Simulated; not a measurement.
## Si–Ge: orderings on the diamond lattice

Small ordered supercells, each relaxed with r2SCAN; x is the share of Ge. They stand for particular orderings, not for the random alloy. Simulated, non-magnetic, generated structures, which need not be known phases.

Si3Ge (R3m, 4 atoms):
```cif
data_structure
_symmetry_space_group_name_H-M 'R3m:H'
_symmetry_Int_Tables_number 160
_cell_length_a 3.8853
_cell_length_b 3.8853
_cell_length_c 19.0229
_cell_angle_alpha 90.000
_cell_angle_beta 90.000
_cell_angle_gamma 120.000
_cell_volume 248.69
loop_
_atom_site_label
_atom_site_type_symbol
_atom_site_symmetry_multiplicity
_atom_site_Wyckoff_symbol
_atom_site_fract_x
_atom_site_fract_y
_atom_site_fract_z
_atom_site_occupancy
Si1 Si 3 a 0.00000 0.00000 0.00134 1
Si2 Si 3 a 0.33333 0.66667 0.16537 1
Si3 Si 3 a 0.33333 0.66667 0.04167 1
Ge1 Ge 3 a 0.66667 0.33333 0.20828 1
```

Si2Ge (P-3m1, 6 atoms):
```cif
data_structure
_symmetry_space_group_name_H-M 'P-3m1'
_symmetry_Int_Tables_number 164
_cell_length_a 3.8995
_cell_length_b 3.8995
_cell_length_c 9.5539
_cell_angle_alpha 90.000
_cell_angle_beta 90.000
_cell_angle_gamma 120.000
_cell_volume 125.81
loop_
_atom_site_label
_atom_site_type_symbol
_atom_site_symmetry_multiplicity
_atom_site_Wyckoff_symbol
_atom_site_fract_x
_atom_site_fract_y
_atom_site_fract_z
_atom_site_occupancy
Si1 Si 2 d 0.33333 0.66667 0.70348 1
Si2 Si 2 c 0.00000 0.00000 0.37638 1
Ge1 Ge 2 d 0.66667 0.33333 0.04543 1
```

SiGe (R-3m, 4 atoms):
```cif
data_structure
_symmetry_space_group_name_H-M 'R-3m:H'
_symmetry_Int_Tables_number 166
_cell_length_a 3.9240
_cell_length_b 3.9240
_cell_length_c 19.2010
_cell_angle_alpha 90.000
_cell_angle_beta 90.000
_cell_angle_gamma 120.000
_cell_volume 256.04
loop_
_atom_site_label
_atom_site_type_symbol
_atom_site_symmetry_multiplicity
_atom_site_Wyckoff_symbol
_atom_site_fract_x
_atom_site_fract_y
_atom_site_fract_z
_atom_site_occupancy
Si1 Si 6 c 0.33333 0.66667 0.10550 1
Ge1 Ge 6 c 0.66667 0.33333 0.26931 1
```

SiGe2 (P-3m1, 6 atoms):
```cif
data_structure
_symmetry_space_group_name_H-M 'P-3m1'
_symmetry_Int_Tables_number 164
_cell_length_a 3.9538
_cell_length_b 3.9538
_cell_length_c 9.6564
_cell_angle_alpha 90.000
_cell_angle_beta 90.000
_cell_angle_gamma 120.000
_cell_volume 130.73
loop_
_atom_site_label
_atom_site_type_symbol
_atom_site_symmetry_multiplicity
_atom_site_Wyckoff_symbol
_atom_site_fract_x
_atom_site_fract_y
_atom_site_fract_z
_atom_site_occupancy
Si1 Si 2 d 0.33333 0.66667 0.70830 1
Ge1 Ge 2 c 0.00000 0.00000 0.37249 1
Ge2 Ge 2 d 0.66667 0.33333 0.04375 1
```

SiGe5 (P3m1, 6 atoms):
```cif
data_structure
_symmetry_space_group_name_H-M 'P3m1'
_symmetry_Int_Tables_number 156
_cell_length_a 3.9844
_cell_length_b 3.9844
_cell_length_c 9.7298
_cell_angle_alpha 90.000
_cell_angle_beta 90.000
_cell_angle_gamma 120.000
_cell_volume 133.77
loop_
_atom_site_label
_atom_site_type_symbol
_atom_site_symmetry_multiplicity
_atom_site_Wyckoff_symbol
_atom_site_fract_x
_atom_site_fract_y
_atom_site_fract_z
_atom_site_occupancy
Si1 Si 1 a 0.00000 0.00000 0.99991 1
Ge1 Ge 1 c 0.66667 0.33333 0.66810 1
Ge2 Ge 1 b 0.33333 0.66667 0.33155 1
Ge3 Ge 1 c 0.66667 0.33333 0.92078 1
Ge4 Ge 1 b 0.33333 0.66667 0.58333 1
Ge5 Ge 1 a 0.00000 0.00000 0.24633 1
```

The end members (d direct, i indirect):
```json
{"cell": "Si (diamond)", "x": "0", "volume (Å³/atom)": "20.17", "gap, r2SCAN (eV)": "0.77 i (Γ → Γ–X (0.84))", "gap, HSE06 (eV)": "1.14 i (Γ → Γ–X (0.84))", "gap, PBE0 (eV)": "1.80 i (Γ → Γ–X (0.84))"}
{"cell": "Ge (diamond)", "x": "1", "volume (Å³/atom)": "22.83", "gap, r2SCAN (eV)": "0.36 d (Γ)", "gap, HSE06 (eV)": "0.78 i (Γ → L)", "gap, PBE0 (eV)": "–"}
```

(1) Estimate the gaps of SiGe5 (P3m1, 6 atoms), x = 0.833, and set its volume against the straight line.

(2) Estimate the gaps of Si3Ge (R3m, 4 atoms), x = 0.250, and set its volume against the straight line.

(3) Estimate the gaps of Si2Ge (P-3m1, 6 atoms), x = 0.333, and set its volume against the straight line.

(4) Estimate the gaps of SiGe (R-3m, 4 atoms), x = 0.500, and set its volume against the straight line.

## Answers

(1) 22.29 Å³ an atom (-0.4 % from the straight line); r2SCAN 0.64 i (Γ → A), HSE06 0.97 i (Γ → A), PBE0 1.57 i (Γ → A) eV.

(2) 20.72 Å³ an atom (-0.5 % from the straight line); r2SCAN 0.72 i (Γ → (0.148, -0.427, -0.427)), HSE06 1.07 i (Γ → (0.148, -0.427, -0.427)), PBE0 1.71 i (Γ → (0.148, -0.427, -0.427)) eV.

(3) 20.97 Å³ an atom (-0.4 % from the straight line); r2SCAN 0.60 i (Γ → (0, 0.414, 0.177)), HSE06 0.92 i (Γ → (0, 0.414, 0.177)), PBE0 1.55 i (Γ → (0, 0.414, 0.177)) eV.

(4) 21.34 Å³ an atom (-0.8 % from the straight line); r2SCAN 0.64 i (Γ → F), HSE06 1.00 i (Γ → F), PBE0 1.61 i (Γ → F) eV.

The runs are scalar-relativistic, without spin-orbit coupling.

Where an edge lies off the special points, it is a point of the mesh or the k point where a search put PBE's edge or least direct gap, reused for the other functionals, whose own edges may lie a little apart.

Coordinates of k points refer to the reciprocal vectors of the primitive cell of the runs.

The meshes of the hybrids are coarse, so their gaps aren't converged to the digits shown.

Run times: 42 timed runs behind this (inputs of 2 to 6 atoms) needed 0.33 s to 18 min of wall time each (median 26 s), on 2 to 4 threads of various AMD EPYC and Arm Neoverse processors (where recorded), plus one NVIDIA H100 GPU for 2 of the runs. Of these: PBE band structure (7 runs), 0.33 to 20 s each on 2 to 4 threads; r2SCAN single point (7 runs), 0.56 to 34 s each on 2 to 4 threads; r2SCAN relaxation (7 runs), 1.4 s to 1.7 min each on 2 to 4 threads; PBE relaxation (7 runs), 1.1 to 90 s each on 2 to 4 threads; HSE06 single point (7 runs), 12 s to 18 min each on 2 to 4 threads, plus one NVIDIA H100 GPU for one of the runs; PBE0 single point (6 runs), 12 s to 12 min each on 2 to 4 threads, plus one NVIDIA H100 GPU for one of the runs. Launch command of the longest: `dft run input.yaml --threads 2 --pin off --max-ram 2211MiB --backend cpu --events-out ev --progress --plain --runs-dir out`. The times give a sense of scale, and aren't a controlled comparison. Some hosts were shared, so the times are rough. The program was a development build.
